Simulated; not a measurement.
**Notes on CuI**

```yaml
crystal:
  lattice:
    - [3.84773, 0.00000, 0.00000]
    - [0.00000, 3.84773, 0.00000]
    - [0.00000, 0.00000, 3.84773]
  atoms:
    - { symbol: Cu, position: [0.00000, 0.00000, 0.00000] }
    - { symbol: I, position: [0.50000, 0.50000, 0.50000] }
```

Single point with PBE, no spin polarisation. Cutoff 420 eV, PAW datasets, 9×9×9 Γ-centred k mesh, fermi-dirac filling (width 0.1 eV).

(1) Describe some of the short contacts.

(2) Is it stable against the elements?

(3) Which element gives electrons and which takes them?

(4) What happens at the Fermi level?

(5) What does the stress say?

Origin: a known structure type with other elements, at an estimated volume, so it need not be a known compound.

## Answers

(1) Cu–I at 3.33 Å: least valence density 0.10 e/Å³ and ELF 0.10 there. Cu–Cu at 3.85 Å: least valence density 0.04 e/Å³ and ELF 0.06 there, so no covalent bond. I–I at 3.85 Å: least valence density 0.07 e/Å³ and ELF 0.07 there. Both are smooth PAW fields, read partly inside the augmentation spheres.

(2) 0.63 eV an atom against the elements' usual phases (free molecules for gases, crystals otherwise, with no correction for O₂ or N₂), so at this geometry it isn't bound against them. Relaxing would lower it.

(3) Bader charges in e: Cu +0.47, I -0.47. In the mean Cu gives up most and I takes most.

(4) It is a metal, with about 0.35 states/eV a cell as the mean within 0.25 eV of the Fermi level, mostly I p (47 %), Cu s (25 %) and Cu d (25 %).

(5) The pressure is -3.9 GPa (compression positive), so with the atoms held at these fractions the cell would first shrink.

Time and hardware: the run behind this (2 atoms in its input) took 11 s on one thread (processor not recorded). The program was a development build.
